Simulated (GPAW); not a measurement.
Runs of GPAW 26.7.0 on Si. Symmetry: P6/mmm, No. 191, hexagonal system. Conventional cell: a = 4.121 Å, b = 4.121 Å, c = 2.655 Å, α = 90.00°, β = 90.00°, γ = 120.00°. Si (site symmetry -6m2) has 5 Si at 2.38 to 2.65 Å as nearest neighbours. The cell was built by a generator and needn't be a form met in nature.

```tsv
task	level	potentials or basis	cell	band path	band points	optimizer	fmax	max steps	gap on the mesh (eV)	pressure (GPa)	relaxed volume (Å³/atom)
band structure	PBEsol	PAW data sets generated in the run's folder for this functional, pw	as given	GMKGALHA,LM,KH	100	-	-	-	-	-1.6	-
band structure	LDA	the program's PAW data sets (release 1.2.1) made for this functional, pw	as given	GMKGALHA,LM,KH	80	-	-	-	-	-3.0	-
relaxation of cell and atoms	PBEsol	PAW data sets generated in the run's folder for this functional, pw	relaxed	-	-	BFGS	0.02 eV/Å	100	none	0.0	(a)
relaxation of cell and atoms	LDA	the program's PAW data sets (release 1.2.1) made for this functional, pw	relaxed	-	-	LBFGS	0.01 eV/Å	100	none	0.0	(b)
band structure	RPBE	the program's PAW data sets (release 1.2.1) made for this functional, pw	as given	GMKGALHA,LM,KH	60	-	-	-	-	1.7	-
```

Alike in all rows: no spin polarisation; k mesh 8 × 8 × 10; cutoff (eV) 600; smearing fermi-dirac 0.05 eV.

Question: Fill in the values left out.

Answer: (a) 19.14; (b) 18.84.

Caveats: the real-space grid changes only in steps as the cell moves (some runs).

A gap of «none» marks a metal or a gap under the smearing width.

Runs at the PBE level aren't shown here.

Wall time of the runs with 2 atoms in the input: RPBE band structure, 21 s; LDA band structure, 22 s; PBEsol band structure, 23 s; PBEsol cell relaxation, 39 s; LDA cell relaxation, 61 s. They ran on one thread of Intel Xeon 6975P-C (Granite Rapids). Each time covers all that its run computed. The hosts were shared, so the times are rough.
